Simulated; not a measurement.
Input and command of a calculation (plane waves; scalar-relativistic PAW potentials unless the input names others):

```yaml
crystal:
  lattice:
    - [6.0170126116, 0.0, 0.0]
    - [-3.0085063058, 5.2108857765, 0.0]
    - [0.0, 0.0, 4.2007467645]
  atoms:
    - { symbol: K, position: [0.6666666667, 0.3333333333, 0.5] }
    - { symbol: K, position: [0.3333333333, 0.6666666667, 0.5] }
    - { symbol: S, position: [0.0, 0.0, 0.5], spin: 1.75 }
    - { symbol: O, position: [0.5, 0.0, 0.0], spin: 1.53 }
    - { symbol: O, position: [0.0, 0.5, 0.0], spin: 1.53 }
    - { symbol: O, position: [0.5, 0.5, 0.0], spin: 1.53 }
basis:
  ecutwfc: "50 eV"
kpoints:
  mp_grid: { grid: [6, 6, 10] }
hamiltonian:
  xc: pbe
scf:
  occupations: { method: gaussian, width: 0.1 }
  max_iter: 100
output:
  forces: true
  eigenvalues: true
  stress: true
magnetization:
  spin_polarized: true
```

```bash
dft run input.yaml --threads 1 --pin off --max-ram 2560MiB --backend cpu --events-out ev --progress --plain --runs-dir out
```

Abridged log:
```
Basis set: ecut = 50 eV, 113 PW (Γ), exchange–correlation on 30×30×20 points (8 copies of the dense FFT grid, shifted against one another)
Bands: 31, of which v1, the nominal top of the filled ones, is band 21 counted from 1 (20 counted from 0)
Symmetry: 24 space group operations
k-points: 42 of 360
SCF iter   1: F=—  HF=-5347.923809 eV  |F-HF|=—  |Δ(HF+E_count)|=         —  Δρ=3.48e-1 (↑3.48e-1 ↓2.33e-1) dr2=4.15e2  dr2_m=6.56e0  M=1.105 μB ∫|m|=1.124 μB  β_m=0.30  ethr=3.10e-3  ⟨swp⟩=1.0  Hψ=8862  notcnv=0
spin=Collinear: Kerker preconditioning applied to the charge; magnetization (m = ρ↑ − ρ↓) channel mixes plain (no charge-response kernel on spin).
SCF iter   2: F=—  HF=-5247.860712 eV  |F-HF|=—  |Δ(HF+E_count)|=    1.00e2  Δρ=2.64e-1 (↑2.64e-1 ↓1.83e-1) dr2=2.44e2  dr2_m=3.28e0  M=0.815 μB ∫|m|=0.866 μB  β_m=0.30  ethr=3.10e-3  ⟨swp⟩=2.5  Hψ=5686  notcnv=0  defer=299
SCF iter   3: F=—  HF=-5092.336941 eV  |F-HF|=—  |Δ(HF+E_count)|=    1.56e2  Δρ=4.28e-2 (↑4.28e-2 ↓3.59e-2) dr2=2.14e1  dr2_m=3.88e-1  M=1.015 μB ∫|m|=1.036 μB  β_m=0.30  ethr=3.10e-3  ⟨swp⟩=3.8  Hψ=7304  notcnv=0  defer=337
SCF iter   4: F=—  HF=-5094.403094 eV  |F-HF|=—  |Δ(HF+E_count)|=    2.07e0  Δρ=3.61e-2 (↑3.61e-2 ↓2.93e-2) dr2=1.48e1  dr2_m=1.87e-1  M=1.026 μB ∫|m|=1.036 μB  β_m=0.30  ethr=3.10e-3  ⟨swp⟩=1.5  Hψ=3384  notcnv=0  defer=300
SCF iter   5: F=—  HF=-5096.009755 eV  |F-HF|=—  |Δ(HF+E_count)|=    1.61e0  Δρ=1.28e-2 (↑1.21e-2 ↓1.28e-2) dr2=6.03e-1  dr2_m=9.26e-2  M=0.933 μB ∫|m|=0.938 μB  β_m=0.30  ethr=3.10e-3  ⟨swp⟩=2.3  Hψ=4646  notcnv=0  defer=309
SCF iter   6: F=—  HF=-5096.247928 eV  |F-HF|=—  |Δ(HF+E_count)|=   2.38e-1  Δρ=9.93e-3 (↑8.71e-3 ↓9.93e-3) dr2=2.59e-1  dr2_m=4.82e-2  M=0.881 μB ∫|m|=0.886 μB  β_m=0.30  ethr=1.44e-3  ⟨swp⟩=1.2  Hψ=3010  notcnv=0  defer=303
SCF iter   7: F=—  HF=-5096.324422 eV  |F-HF|=—  |Δ(HF+E_count)|=   7.65e-2  Δρ=5.17e-3 (↑4.79e-3 ↓5.17e-3) dr2=6.02e-2  dr2_m=2.55e-2  M=0.824 μB ∫|m|=0.829 μB  β_m=0.30  ethr=6.18e-4  ⟨swp⟩=2.6  Hψ=3957  notcnv=0  defer=303
Mixer restart at iter 7: flushing history
spin-set hold released at iteration 7 (site moments contracting): the magnetisation degrees of freedom join the quasi-Newton model from the next iteration; the mixer history was flushed
SCF iter   8: F=—  HF=-5096.370948 eV  |F-HF|=—  |Δ(HF+E_count)|=   4.65e-2  Δρ=3.80e-3 (↑3.54e-3 ↓3.80e-3) dr2=2.09e-2  dr2_m=1.43e-2  M=0.778 μB ∫|m|=0.783 μB  β_m=0.64  ethr=1.43e-4  ⟨swp⟩=1.0  Hψ=2303  notcnv=0  defer=303
   ...
SCF iter  16: F=—  HF=-5096.566492 eV  |F-HF|=—  |Δ(HF+E_count)|=   6.78e-5  Δρ=2.39e-4 (↑2.39e-4 ↓1.93e-4) dr2=1.65e-4  dr2_m=2.79e-5  M=-0.020 μB ∫|m|=0.039 μB  β_m=0.99  ethr=1.37e-7  ⟨swp⟩=2.0  Hψ=4113  notcnv=0  defer=300
SCF iter  17: F=—  HF=-5096.566660 eV  |F-HF|=—  |Δ(HF+E_count)|=   1.68e-4  Δρ=5.43e-5 (↑4.79e-5 ↓5.43e-5) dr2=4.05e-6  dr2_m=2.44e-6  M=0.002 μB ∫|m|=0.025 μB  β_m=1.00  ethr=1.37e-7  ⟨swp⟩=2.0  Hψ=3619  notcnv=0  defer=299
SCF iter  18: F=—  HF=-5096.566679 eV  |F-HF|=—  |Δ(HF+E_count)|=   1.91e-5  Δρ=4.10e-5 (↑4.10e-5 ↓1.70e-5) dr2=1.00e-5  dr2_m=3.39e-7  M=0.005 μB ∫|m|=0.013 μB  β_m=1.00  ethr=9.65e-9  ⟨swp⟩=2.0  Hψ=3913  notcnv=0  defer=299
SCF iter  19: F=—  HF=-5096.566667 eV  |F-HF|=—  |Δ(HF+E_count)|=   1.25e-5  Δρ=6.34e-5 (↑6.34e-5 ↓5.64e-5) dr2=1.47e-5  dr2_m=1.90e-6  M=0.018 μB ∫|m|=0.018 μB  β_m=0.91  ethr=9.65e-9  ⟨swp⟩=2.0  Hψ=3673  notcnv=0  defer=291
SCF iter  20: F=—  HF=-5096.566680 eV  |F-HF|=—  |Δ(HF+E_count)|=   1.26e-5  Δρ=2.11e-5 (↑2.11e-5 ↓1.99e-5) dr2=1.56e-6  dr2_m=2.07e-7  M=0.007 μB ∫|m|=0.007 μB  β_m=0.96  ethr=9.65e-9  ⟨swp⟩=2.0  Hψ=3595  notcnv=0  defer=288
SCF iter  21: F=—  HF=-5096.566681 eV  |F-HF|=—  |Δ(HF+E_count)|=   1.55e-6  Δρ=4.39e-6 (↑4.39e-6 ↓3.99e-6) dr2=7.77e-8  dr2_m=7.21e-9  M=0.001 μB ∫|m|=0.001 μB  β_m=0.98  ethr=2.38e-10  ⟨swp⟩=10.1  Hψ=13184  notcnv=0
SCF iter  22: F=—  HF=-5096.566681 eV  |F-HF|=—  |Δ(HF+E_count)|=   7.13e-8  Δρ=5.58e-7 (↑5.58e-7 ↓4.15e-7) dr2=1.90e-9  dr2_m=6.66e-11  M= 0.000 μB ∫|m|=0.000 μB  β_m=0.99  ethr=1.85e-10  ⟨swp⟩=3.0  Hψ=5743  notcnv=0
SCF iter  23: F=-5096.566681 eV  HF=-5096.566681 eV  |F-HF|=3.64e-12  |Δ(HF+E_count)|=  7.68e-10  Δρ=1.28e-7 (↑1.28e-7 ↓1.14e-7) dr2=6.57e-11  dr2_m=1.07e-11  M= 0.000 μB ∫|m|=0.000 μB  ethr=4.52e-12  ⟨swp⟩=2.0  Hψ=4288  notcnv=0
SCF 1 converged in 23 iterations: F = -5096.566681 eV  dr2 = 6.57e-11
the search or the solves at the SCF's close seem to have found levels that the self-consistency loop had missed (the run counts 1). By its estimate they hold under 1e-12 electrons; where the run keeps them, the occupations were computed again with them
WARN: the starting moments were not kept: the SCF closed with an absolute magnetisation of 3.9e-5 μB, where they sum to 6.34 μB in size (4 sites). That is at most 0.1 of that sum. Measured as dr2_m measures the in/out step, that magnetisation stands 7.3e-11 eV from none, at or under the dr2_threshold of 1.0e-7 eV: it is no larger than a step whose dr2_m would equal this threshold. The system may hold no moment; this SCF shows only that its start led to no more than that. To try another start: raise the starting moments (crystal.atoms[].spin, magnetization.per_species, magnetization.initial_mag ...
SCF converged after 23 iterations
Magnetization:  0.0000 μB (21.0000 up, 21.0000 down)
Absolute magnetization: 0.0000 μB (∫|ρ↑−ρ↓|, with the PAW one-centre terms)
Spin contamination: 0.0000 ħ² per cell (⟨S²⟩ above its minimum at these occupations)
Per-site moments (μB) at R_I (Å): [(-1.33273988e-7, 1.12428803), (-1.33273988e-7, 1.12428803), (-1.27549373e-5, 1.43299358), (-5.62712033e-6, 1.12428803), (-5.62712033e-6, 1.12428803), (-5.62712033e-6, 1.12428803)]
Free energy (F): -5096.566681 eV
Harris-Foulkes:  -5096.566681 eV  (|F-HF|=3.64e-12)
Internal energy: -5096.537212 eV  (E = F + TS)
E sigma→0 (E₀):  -5096.551947 eV
Entropy (-TS):   -0.029469 eV (-4.911 meV/atom)
Fermi energy:    6.048104 eV
--- Forces (eV/Å), atoms counted from 1 ---
  atom   1  K      0.00000000     0.00000000     0.00000000
  atom   2  K      0.00000000     0.00000000     0.00000000
  atom   3  S      0.00000000     0.00000000     0.00000000
  atom   4  O      0.00000000     0.00000000     0.00000000
  atom   5  O      0.00000000     0.00000000     0.00000000
  atom   6  O      0.00000000     0.00000000     0.00000000
--- Stress (GPa, compression-positive) ---
      -21.715481       0.000000       0.000000
        0.000000     -21.715481       0.000000
        0.000000       0.000000     -65.653583
  P = ⅓ Tr σ = -36.3615 GPa (-363.615 kbar)
```

Question: What is wrong with this input?

Answer: The fault is a cutoff far too low (basis.ecutwfc: 420 → "50 eV", the first being the value of the sound run). Setting it back cures it. The log, from which this was withheld above, says: «Warning: basis.ecutwfc = 50 eV is below the records' recommended 420 eV, and the density's cutoff is lower with it unless basis.ecutrho_ratio is high enough to keep the records' density cutoff: compare with a run at a higher cutoff» The run converged all the same, with an energy at zero smearing 95.6 eV/atom above the reference's, pressure -36.36 GPa, largest force 0.000 eV/Å, no gap on the mesh, so convergence alone doesn't show that an input is right. A reference run on usual settings, whose relaxation ended at this geometry, converged, and the end of its own relaxation has pressure 0.03 GPa, largest force 0.000 eV/Å, no gap on the mesh.

The run took 4.4 s on 1 thread of Arm Neoverse V1, with other jobs on the host, peak memory 0.25 GiB.